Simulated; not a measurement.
Computed with DFT PBE, scalar-relativistic, plane waves, PAW. All cells share a 420 eV cutoff and Γ-centred k meshes spaced at most about 0.3 Å⁻¹ (about 0.25 or finer for metals, 2π included). No spin polarisation.

Each guess is relaxed in cell and atoms at zero pressure, on a coarse mesh first where it starts far from rest and then on a converged one. The steps can't lower the symmetry of the start, but it can rise. Energies are static (0 K, no zero-point motion).

Two unrelaxed guesses for MgCd2SO2:

A.

```
Mg Cd S O
1.0
     4.23818    0.00000    0.00000
    -2.11909    3.67037    0.00000
     0.00000    0.00000    6.70440
Mg Cd S O
1 2 1 2
Direct
  0.00000 0.00000 0.00000
  0.33333 0.66667 0.74617
  0.66667 0.33333 0.25383
  0.00000 0.00000 0.50000
  0.00000 0.00000 0.71289
  0.00000 0.00000 0.28711
```

B.

```
Mg Cd S O
1.0
    -2.83388    2.83388    3.68772
     2.83388   -2.83388    3.68772
     2.83388    2.83388   -3.68772
Mg Cd S O
1 2 1 2
Cartesian
  0.0000 0.0000 3.6877
  0.0000 2.8339 1.8439
  2.8339 0.0000 1.8439
  0.0000 0.0000 0.0000
  0.0000 0.0000 1.4463
  0.0000 0.0000 5.9291
```

Task: Where do they end, and which end is lower?

Result: B ends lower, by 227 meV/atom. A: P-3m1 at 17.4 Å³/atom → P-3m1 at 17.9 Å³/atom; B: I4/mmm at 19.7 Å³/atom → I4/mmm at 16.5 Å³/atom. Counting O or S atoms around Cd and Mg (for each partner element, those within 1.25 times its shortest distance or 1.15 times the sum of covalent radii, where it is the nearest in units of that sum or under 1.3; a plus sign parts groups by distance over the sum of covalent radii), the end of A has Mg 2, Cd 6 and the end of B has Mg 2+4, Cd 4. End of A. Conventional cell: a = 3.560 Å, c = 9.761 Å. Mg is surrounded by 2 O at 1.85 Å; Cd has 3 O at 2.38 Å and 3 S at 2.76 Å; S is surrounded by 6 Cd at 2.76 Å, 2 O at 3.03 Å and 6 S at 3.56 Å; around O lie 1 Mg at 1.85 Å, 3 Cd at 2.38 Å and 1 S at 3.03 Å. End of B. Conventional cell: a = 4.255 Å, c = 10.968 Å. Around Mg lie 2 O at 1.95 Å and 4 S at 3.01 Å; Cd has 4 O at 2.27 Å; S is surrounded by 4 Mg at 3.01 Å; O is surrounded by 1 Mg at 1.95 Å and 4 Cd at 2.27 Å.

Ends held by symmetry can be saddle points.
